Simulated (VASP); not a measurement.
# Al2O3 in VASP: single point with LDA

Aim: the single point of Al2O3 with LDA.

All numbers are computed with VASP 6.6.1; they aren't measurements. Logs are shortened: lines on timing, memory, paths and dates and some standing lists are left out, and cuts for length are marked.

## Step 1: The structure

The cell holds a slab with vacuum, 30 atoms: a = 4.759 Å, b = 4.759 Å, c = 23.991 Å, α = 90.00°, β = 90.00°, γ = 120.00°.

## Step 2: Single point, LDA

Input file INCAR:

```
ALGO = Fast
EDIFF = 1E-6
ENCUT = 450
GGA = CA
ISIF = 2
ISMEAR = -1
LASPH = T
LCHARG = F
LREAL = F
LWAVE = F
NBANDS = 93
NELM = 80
PREC = Accurate
SIGMA = 0.05
```

Input file KPOINTS:

```
k-points
0
Gamma
  3 3 1
```

Input file POSCAR:

```
Al2O3
1.0
    4.7590000000      0.0000000000      0.0000000000
   -2.3795000000      4.1214149000      0.0000000000
    0.0000000000      0.0000000000     23.9910000000
Al O
12 18
Direct
    1.0000000000      0.0000000000      0.3236061000
    1.0000000000      0.0000000000      0.7470579339
    0.6666667000      0.3333333000      0.5108608000
    0.6666667000      0.3333333000      0.4016729000
    0.3333333000      0.6666667000      0.6876656000
    0.3333333000      0.6666667000      0.5797905000
    1.0000000000      0.0000000000      0.4891392000
    1.0000000000      0.0000000000      0.5983271000
    0.6666667000      0.3333333000      0.6763939000
    0.6666667000      0.3333333000      0.2529420661
    0.3333333000      0.6666667000      0.3123344000
    0.3333333000      0.6666667000      0.4202095000
    0.3072129000      0.9844969000      0.2765623000
    0.0155030000      0.3227161000      0.2765623000
    0.6772839000      0.6927871000      0.2765623000
    0.9730490000      0.3348365000      0.4553409000
    0.6651635000      0.6382126000      0.4553409000
    0.3617875000      0.0269509000      0.4553409000
    0.6444201000      0.6674320000      0.6347740000
    0.3325681000      0.9769883000      0.6347740000
    0.0230118000      0.3555798000      0.6347740000
    0.6936174000      0.9984969000      0.5446591000
    0.0015032000      0.6951207000      0.5446591000
    0.3048792000      0.3063824000      0.5446591000
    0.3594538000      0.3488365000      0.7234377000
    0.6511636000      0.0106172000      0.7234377000
    0.9893828000      0.6405463000      0.7234377000
    0.0222466000      0.6659014000      0.3652260000
    0.3340986000      0.3563451000      0.3652260000
    0.6436549000      0.9777535000      0.3652260000
```

Potentials or basis: VASP PAW LDA potentials, release 64 (Al, O).

The run is started by

```bash
$ cat potpaw_LDA.64/Al/POTCAR potpaw_LDA.64/O/POTCAR > POTCAR
$ mpirun -np 1 vasp_std > vasp.out
```

OUTCAR:

```text
EDIFF = 1E-6
   ENCUT = 450
   GGA = CA
   ISIF = 2
   ISMEAR = -1
   LASPH = T
   LREAL = F
   NELM = 80
   PREC = Accurate

 ion  position               nearest neighbor table
   1  0.000  0.000  0.324-  13 1.88  15 1.88  14 1.88  30 1.92  29 1.92  28 1.92  11 2.76  11 2.76
                            11 2.76  10 3.23  10 3.23  10 3.23   4 3.33   4 3.33   4 3.33
   2  0.000  0.000  0.747-  26 1.78  27 1.78  25 1.78   5 3.10   5 3.10   5 3.10   9 3.23   9 3.23
                             9 3.23
   3  0.667  0.333  0.511-  22 1.85  23 1.85  24 1.85  16 1.97  18 1.97  17 1.97   4 2.62   7 2.80
                             7 2.80   7 2.80   6 3.21   6 3.21   6 3.21
   4  0.667  0.333  0.402-  30 1.86  29 1.86  28 1.86  16 1.94  18 1.94  17 1.94   3 2.62  12 2.78
                            12 2.78  12 2.78   1 3.33   1 3.33   1 3.33
   5  0.333  0.667  0.688-  27 1.80  26 1.80  25 1.80  19 1.95  20 1.95  21 1.95   6 2.59   9 2.76
                             9 2.76   9 2.76   2 3.10   2 3.10   2 3.10
   6  0.333  0.667  0.580-  23 1.85  22 1.85  24 1.85  19 1.98  20 1.98  21 1.98   5 2.59   8 2.78
                             8 2.78   8 2.78   3 3.21   3 3.21   3 3.21
   7  0.000  0.000  0.489-  17 1.85  16 1.85  18 1.85  24 1.97  23 1.97  22 1.97   8 2.62   3 2.80
                             3 2.80   3 2.80  12 3.21  12 3.21  12 3.21
   8  0.000  0.000  0.598-  21 1.86  20 1.86  19 1.86  24 1.94  23 1.94  22 1.94   7 2.62   6 2.78
                             6 2.78   6 2.78   9 3.33   9 3.33   9 3.33
   9  0.667  0.333  0.676-  25 1.88  27 1.88  26 1.88  20 1.92  21 1.92  19 1.92   5 2.76   5 2.76
                             5 2.76   2 3.23   2 3.23   2 3.23   8 3.33   8 3.33   8 3.33
  10  0.667  0.333  0.253-  14 1.78  13 1.78  15 1.78  11 3.10  11 3.10  11 3.10   1 3.23   1 3.23
                             1 3.23
  11  0.333  0.667  0.312-  15 1.80  13 1.80  14 1.80  28 1.95  30 1.95  29 1.95  12 2.59   1 2.76
                             1 2.76   1 2.76  10 3.10  10 3.10  10 3.10
  12  0.333  0.667  0.420-  18 1.85  17 1.85  16 1.85  28 1.98  30 1.98  29 1.98  11 2.59   4 2.78
                             4 2.78   4 2.78   7 3.21   7 3.21   7 3.21
  13  0.307  0.984  0.277-  10 1.78  11 1.80   1 1.88
  14  0.016  0.323  0.277-  10 1.78  11 1.80   1 1.88
  15  0.677  0.693  0.277-  10 1.78  11 1.80   1 1.88
  16  0.973  0.335  0.455-   7 1.85  12 1.85   4 1.94   3 1.97
  17  0.665  0.638  0.455-   7 1.85  12 1.85   4 1.94   3 1.97
  18  0.362  0.027  0.455-   7 1.85  12 1.85   4 1.94   3 1.97
  19  0.644  0.667  0.635-   8 1.86   9 1.92   5 1.95   6 1.98
  20  0.333  0.977  0.635-   8 1.86   9 1.92   5 1.95   6 1.98
  21  0.023  0.356  0.635-   8 1.86   9 1.92   5 1.95   6 1.98
  22  0.694  0.998  0.545-   3 1.85   6 1.85   8 1.94   7 1.97
  23  0.002  0.695  0.545-   3 1.85   6 1.85   8 1.94   7 1.97
  24  0.305  0.306  0.545-   3 1.85   6 1.85   8 1.94   7 1.97
  25  0.359  0.349  0.723-   2 1.78   5 1.80   9 1.88
  26  0.651  0.011  0.723-   2 1.78   5 1.80   9 1.88
  27  0.989  0.641  0.723-   2 1.78   5 1.80   9 1.88
  28  0.022  0.666  0.365-   4 1.86   1 1.92  11 1.95  12 1.98
  29  0.334  0.356  0.365-   4 1.86   1 1.92  11 1.95  12 1.98
  30  0.644  0.978  0.365-   4 1.86   1 1.92  11 1.95  12 1.98

  LATTYP: Found a hexagonal cell.
 ALAT       =     4.7590000000
 C/A-ratio  =     5.0411851229

  Lattice vectors:

 A1 = (   4.7590000000,   0.0000000000,   0.0000000000)
 A2 = (  -2.3795000000,   4.1214149000,   0.0000000000)
 A3 = (   0.0000000000,   0.0000000000,  23.9910000000)

Analysis of symmetry for initial positions (statically):
=====================================================================
 Subroutine PRICEL returns:
 Original cell was already a primitive cell.

 Routine SETGRP: Setting up the symmetry group for a
 hexagonal supercell.

 Subroutine GETGRP returns: Found  6 space group operations
 (whereof  3 operations were pure point group operations)
 out of a pool of 24 trial point group operations.

The static configuration has the point symmetry C_3 .
 The point group associated with its full space group is S_6 .

Analysis of symmetry for dynamics (positions and initial velocities):
=====================================================================
 Subroutine PRICEL returns:
 Original cell was already a primitive cell.

 Routine SETGRP: Setting up the symmetry group for a
 hexagonal supercell.

 Subroutine GETGRP returns: Found  6 space group operations
 (whereof  3 operations were pure point group operations)
 out of a pool of 24 trial point group operations.

The dynamic configuration has the point symmetry C_3 .
 The point group associated with its full space group is S_6 .

 Subroutine INISYM returns: Found  6 space group operations
 (whereof  3 operations are pure point group operations),
 and found     1 'primitive' translations

[... 91 lines left out ...]
     0.000000000  0.080878373  0.000000000     0.000000000  0.333333333  0.000000000
     0.000000000  0.000000000  0.041682298     0.000000000  0.000000000  1.000000000

  Length of vectors
     0.080878373  0.080878373  0.041682298

  Shift w.r.t. Gamma in fractional coordinates (k-lattice)
     0.000000000  0.000000000  0.000000000

 Subroutine IBZKPT returns following result:
 ===========================================

 Found      3 irreducible k-points:

 Following reciprocal coordinates:
            Coordinates               Weight
  0.000000  0.000000  0.000000      1.000000
  0.333333  0.000000  0.000000      6.000000
  0.333333  0.333333  0.000000      2.000000
   k-points           NKPTS =      3   k-points in BZ     NKDIM =      3   number of bands    NBANDS=     93
   number of dos      NEDOS =    301   number of ions     NIONS =     30
   total plane-waves  NPLWV = 217728
   dimension x,y,z NGX =    36 NGY =   36 NGZ =  168
   dimension x,y,z NGXF=    72 NGYF=   72 NGZF=  336
   ions per type =              12  18
   NGX,Y,Z   is equivalent  to a cutoff of  12.58, 12.58, 11.64 a.u.
   NGXF,Y,Z  is equivalent  to a cutoff of  25.15, 25.15, 23.28 a.u.
 SYSTEM =  unknown system
   PREC   = accura    normal or accurate (medium, high low for compatibility)
   ISTART =      0    job   : 0-new  1-cont  2-samecut
   ICHARG =      2    charge: 1-file 2-atom 10-const
   ISPIN  =      1    spin polarized calculation?
   LNONCOLLINEAR =      F non collinear calculations
   LSORBIT =      F    spin-orbit coupling
   LASPH  =      T    aspherical Exc in radial PAW
   ENCUT  =  450.0 eV  33.07 Ry    5.75 a.u.   8.23  8.23 41.50*2*pi/ulx,y,z
   NELM   =     80;   NELMIN=  2; NELMDL= -5     # of ELM steps
   EDIFF  = 0.1E-05   stopping-criterion for ELM
   LREAL  =      F    real-space projection
   EDIFFG = 0.1E-04   stopping-criterion for IOM
   NSW    =      0    number of steps for IOM
   IBRION =     -1    ionic relax: 0-MD 1-quasi-New 2-CG
   NFREE  =      0    steps in history (QN), initial steepest desc. (CG)
   ISIF   =      2    stress and relaxation
   ISYM   =      2    0-nonsym 1-usesym 2-fastsym
   POTIM  = 0.5000    time-step for ionic-motion
   TEBEG  =    0.0;   TEEND  =   0.0 temperature during run
   PSTRESS=    0.0 pullay stress
   NELECT =     144.0000    total number of electrons
   NUPDOWN=      -1.0000    fix difference up-down
   EMIN   =  10.00;   EMAX   =-10.00  energy-range for DOS
   EFERMI =   0.00;   METHOD = LEGACY
   ISMEAR =    -1;   SIGMA  =   0.05  broadening in eV -4-tet -1-fermi 0-gaus
   EFERMI_NEDOS =   21; number of points for ismear=-14 and -15
   IALGO  =     68    algorithm
   IMIX   =      4    mixing-type and parameters
     AMIX     =   0.40;   BMIX     =  1.00
     AMIX_MAG =   1.60;   BMIX_MAG =  1.00
  volume/ion in A,a.u.               =      15.69       105.85
  Fermi-wavevector in a.u.,A,eV,Ry     =   1.103212  2.084768 16.559325  1.217076
  Thomas-Fermi vector in A             =   2.239666
   LORBIT       =      0    0 simple, 1 ext, 2 COOP (PROOUT), +10 PAW based schemes
   GGA     = CA    functional components
   LHFCALC =     F    Hartree Fock is set to
   AEXX    =    0.0000 exact exchange contribution
   IVDW    =     0    specifies the selected vdW correction
   LEPSILON=     F    determine dielectric tensor
   LRPA    =     F    only Hartree local field effects (RPA)
 non-spin polarized calculation
 RMM-DIIS sequential band-by-band and
  energy-cutoff  :      450.00
  volume of cell :      470.55
 maximum number of plane-waves:     10230
 NGX is ok and might be reduce to    36
   NGX = 17   NGY = 17   NGZ = 83

 number of electron     144.0000026 magnetization

 Free energy of the ion-electron system (eV)
  ---------------------------------------------------
  ext. energy  EPLUGINS =         0.00000000
  ---------------------------------------------------
  free energy    TOTEN  =      -242.80233204 eV

  energy without entropy =     -242.80233197  energy(sigma->0) =     -242.80233200

 E-fermi :   2.1669     XC(G=0):  -7.3142

 val. band max:        1.3140190014   @ k =   0.0000   0.0000   0.0000
 cond. band min:       2.9602811041   @ k =   0.0000   0.0000   0.0000
 fundamental gap:      1.6462621028
 Fermi energy:         2.1668922342

 k-point     1 :       0.0000    0.0000    0.0000
  band No.  band energies     occupation
      1     -17.6823      2.00000
      2     -17.4239      2.00000
      3     -17.0986      2.00000
      4     -16.4619      2.00000
      5     -15.7278      2.00000
      6     -15.3729      2.00000
[... 250 lines left out ...]
     83      10.7549      0.00000
     84      10.9163      0.00000
 [bands above 84 left out]

------------------------ aborting loop because EDIFF is reached ----------------------------------------

  FORCE on cell =-STRESS in cart. coord.  units (eV):
  Direction    XX          YY          ZZ          XY          YZ          ZX
  --------------------------------------------------------------------------------------
  -------------------------------------------------------------------------------------
  Total       -6.1252794     -6.1252794     -9.6667396     -0.0000002      0.0000000      0.0000000
  in kB      -20.8557636    -20.8557636    -32.9139654     -0.0000006      0.0000000      0.0000000
  external PRESSURE =     -24.8751642 kB  Pullay stress =       0.0000000 kB

 VOLUME and BASIS-vectors are now :
 -----------------------------------------------------------------------------
  energy-cutoff  :      450.00
  volume of cell :      470.55
      direct lattice vectors                 reciprocal lattice vectors
     4.759000000  0.000000000  0.000000000     0.210128178  0.121317560  0.000000000
    -2.379500000  4.121414900  0.000000000     0.000000000  0.242635120  0.000000000
     0.000000000  0.000000000 23.991000000     0.000000000  0.000000000  0.041682298

 POSITION                                       TOTAL-FORCE (eV/Angst)
 -----------------------------------------------------------------------------------
      0.00000      0.00000      7.76363         0.000000      0.000000      0.898577
      0.00000      0.00000     17.92267         0.000000     -0.000000     -4.112113
      2.37950      1.37380     12.25606         0.000000      0.000000      0.010290
      2.37950      1.37380      9.63653         0.000000     -0.000000     -0.506771
     -0.00000      2.74761     16.49779         0.000000      0.000000     -0.963505
     -0.00000      2.74761     13.90975         0.000000      0.000000      0.060737
[... 22 lines left out ...]
      0.74205      1.46865      8.76214        -0.333641      0.008189     -0.235807
      0.73659      4.02973      8.76214         0.159728     -0.293036     -0.235807
 -----------------------------------------------------------------------------------
    total drift:                                0.001089     -0.001000     -0.001200

  FREE ENERGIE OF THE ION-ELECTRON SYSTEM (eV)
  ---------------------------------------------------
  free  energy   TOTEN  =      -242.8023320359 eV

  energy  without entropy=     -242.8023319678  energy(sigma->0) =     -242.80233200
```

Wall time 2.8 min (1 thread of Intel Xeon Platinum 8488C (Sapphire Rapids), shared host); peak memory 0.39 GiB.

What came out:

- Free energy: -242.8023 eV
- Largest force: 4.112 eV/Å
- Band gap on the k mesh: 1.65 eV, direct

Forces in eV/Å, atoms in the order of the input:
```
Al   0.000  0.000  0.899
Al   0.000  0.000 -4.112
Al   0.000  0.000  0.010
Al   0.000  0.000 -0.507
Al   0.000  0.000 -0.964
Al   0.000  0.000  0.061
Al   0.000  0.000 -0.010
Al   0.000  0.000  0.507
Al   0.000  0.000 -0.899
Al   0.000  0.000  4.112
Al   0.000  0.000  0.964
Al   0.000  0.000 -0.061
O    0.844  1.311 -1.571
O   -1.557  0.076 -1.571
O    0.713 -1.386 -1.571
O   -0.014  0.001  0.013
O    0.006 -0.012  0.013
O    0.007  0.011  0.013
O   -0.174 -0.285  0.236
O    0.334 -0.008  0.236
O   -0.160  0.293  0.236
O    0.014 -0.001 -0.013
O   -0.006  0.012 -0.013
O   -0.007 -0.011 -0.013
O   -0.844 -1.311  1.571
O    1.557 -0.076  1.571
O   -0.713  1.386  1.571
O    0.174  0.285 -0.236
O   -0.334  0.008 -0.236
O    0.160 -0.293 -0.236
```

Levels at points of the mesh, in eV from the valence-band top:
```
           k point  band 70  band 71  band 72  band 73  band 74  band 75
(0.00, 0.00, 0.00)    -0.01     0.00     0.00     1.65     1.70     4.17
```

Caveat: the k mesh is coarse (spacing up to 0.51 Å⁻¹), so the values aren't converged; the cutoff is under 1.25 times the usual one of these potentials, so pressure, stress and relaxed cells hold a basis-set (Pulay) error. As with any semilocal functional, this LDA gap is likely too small.
